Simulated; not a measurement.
Level of theory: DFT PBE, scalar-relativistic, plane waves, PAW. Settings: cutoff 420 eV, Γ-centred meshes spaced at most about 0.3 Å⁻¹, and about 0.25 Å⁻¹ or finer for metals (2π included), Gaussian smearing. No spin polarisation.

Temperature and zero-point effects are left out.

Two forms of Li₄SiN₂ were relaxed alike.

A.

```yaml
crystal:
  lattice:
    - [6.02787, -1.51068, 0.00000]
    - [6.02787, 1.51068, 0.00000]
    - [-0.02732, 0.00000, 5.37956]
  atoms:
    - { symbol: Li, position: [0.28304, 0.28304, 0.11579] }
    - { symbol: Li, position: [0.96882, 0.96882, 0.41240] }
    - { symbol: Li, position: [0.51158, 0.51158, 0.85167] }
    - { symbol: Li, position: [0.14431, 0.14431, 0.67183] }
    - { symbol: Si, position: [0.62868, 0.62868, 0.24188] }
    - { symbol: N, position: [0.56183, 0.56183, 0.51696] }
    - { symbol: N, position: [0.10577, 0.10577, 0.06112] }
```

B.

```yaml
crystal:
  lattice:
    - [-1.69572, 3.62889, 3.67279]
    - [1.69572, -3.62889, 3.67279]
    - [1.69572, 3.62889, -3.67279]
  atoms:
    - { symbol: Li, position: [0.67180, 0.42707, 0.24473] }
    - { symbol: Li, position: [0.18234, 0.42707, 0.75527] }
    - { symbol: Li, position: [0.91026, 0.72388, 0.18637] }
    - { symbol: Li, position: [0.53751, 0.72388, 0.81363] }
    - { symbol: Si, position: [0.04535, 0.04535, 0.00000] }
    - { symbol: N, position: [0.35122, 0.13637, 0.21485] }
    - { symbol: N, position: [0.92153, 0.13637, 0.78516] }
```

Question: Which form is favoured at zero pressure, and by what margin per atom?

Answer: A is lower, by 108 meV/atom. A has space group Cm (No. 8), 14.0 Å³/atom and no gap on its mesh; B has space group Imm2 (No. 44), 12.9 Å³/atom and a gap of 0.50 eV. Counting Li or Si atoms around N (for each partner element, those within 1.25 times its shortest distance or 1.15 times the sum of covalent radii, where it is the nearest in units of that sum or under 1.3; a plus sign parts groups by distance over the sum of covalent radii; a slash parts the counts of unlike sites), A has N 6/6+1 and B has N 6. The lower one is the more open, so pressure narrows the difference. Both come from invented guesses. The lowest form computed isn't among them: it has space group Cm (No. 8), 13.1 Å³/atom and lies 80 meV/atom below the best shown.

Kohn–Sham gaps at this level usually fall short of measured ones. Cells relaxed within their symmetry can be saddle points. Some structure types and database cells were kept out of the candidates from the start, so a known form may be missing.
